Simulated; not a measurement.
All numbers below come from an electronic-structure code, DFT PBE, scalar-relativistic, plane waves, PAW. Settings: cutoff 420 eV, Γ-centred meshes spaced at most about 0.3 Å⁻¹, and about 0.25 Å⁻¹ or finer for metals (2π included), Gaussian smearing. No spin polarisation.

Each guess is relaxed in cell and atoms at zero pressure, on a coarse mesh first where it starts far from rest and then on a converged one. The steps can't lower the symmetry of the start, but it can rise. Energies are static (0 K, no zero-point motion).

Two unrelaxed guesses for ScAl₂P₃:

A.

```cif
data_structure
_symmetry_space_group_name_H-M 'P6/mmm'
_symmetry_Int_Tables_number 191
_cell_length_a 5.9473
_cell_length_b 5.9473
_cell_length_c 3.4220
_cell_angle_alpha 90.000
_cell_angle_beta 90.000
_cell_angle_gamma 120.000
_cell_volume 104.82
loop_
_atom_site_label
_atom_site_type_symbol
_atom_site_symmetry_multiplicity
_atom_site_Wyckoff_symbol
_atom_site_fract_x
_atom_site_fract_y
_atom_site_fract_z
_atom_site_occupancy
Sc1 Sc 1 b 0.00000 0.00000 0.50000 1
Al1 Al 2 d 0.33333 0.66667 0.50000 1
P1 P 3 f 0.00000 0.50000 0.00000 1
```

B.

```cif
data_structure
_symmetry_space_group_name_H-M 'P4mm'
_symmetry_Int_Tables_number 99
_cell_length_a 3.8416
_cell_length_b 3.8416
_cell_length_c 8.5138
_cell_angle_alpha 90.000
_cell_angle_beta 90.000
_cell_angle_gamma 90.000
_cell_volume 125.64
loop_
_atom_site_label
_atom_site_type_symbol
_atom_site_symmetry_multiplicity
_atom_site_Wyckoff_symbol
_atom_site_fract_x
_atom_site_fract_y
_atom_site_fract_z
_atom_site_occupancy
Sc1 Sc 1 a 0.00000 0.00000 0.90404 1
Al1 Al 1 a 0.00000 0.00000 0.18356 1
Al2 Al 1 b 0.50000 0.50000 0.64399 1
P1 P 1 a 0.00000 0.00000 0.68117 1
P2 P 2 c 0.00000 0.50000 0.02485 1
```

Question: Which guess leads to the lower structure, and by how much?

Answer: B ends lower, by 0.32 eV/atom. A: P6/mmm at 17.5 Å³/atom → P6/mmm at 18.4 Å³/atom; B: P4mm at 20.9 Å³/atom → P4mm at 18.8 Å³/atom. Counting P atoms around Al and Sc (those within 1.25 times the shortest such distance or 1.15 times the sum of covalent radii, 1.27 where that leaves under three; the shortest distance is added where it exceeds 1.18 times the sum of covalent radii; a slash parts the counts of unlike sites), the end of A has Sc 12 from 3.5 Å, Al 6 and the end of B has Sc 5, Al 4/5. End of A. Conventional cell: a = 6.030 Å, c = 3.498 Å. Around Sc lie 6 Al at 3.48 Å, 12 P at 3.49 Å and 2 Sc at 3.50 Å; around Al lie 6 P at 2.47 Å, 5 Al at 3.48–3.50 Å and 3 Sc at 3.48 Å; around P lie 4 Al at 2.47 Å, 4 P at 3.02 Å, 4 Sc at 3.49 Å and 2 P at 3.50 Å. End of B. Conventional cell: a = 3.663 Å, c = 8.405 Å. Sc is surrounded by 5 P at 2.58–2.66 Å; Al on its first site has 1 P at 2.28 Å and 4 P at 2.44 Å; around P on a site of symmetry 4mm lie 1 Al at 2.28 Å, 1 Sc at 2.58 Å and 4 Al at 2.66 Å; 2 more sites not described.

Ends held by symmetry can be saddle points. Neither end is the lowest form computed: that has space group P-4m2 (No. 115) and lies 242 meV/atom below the better end. Some types were kept out of the candidates beforehand, so the set may lack a known form.
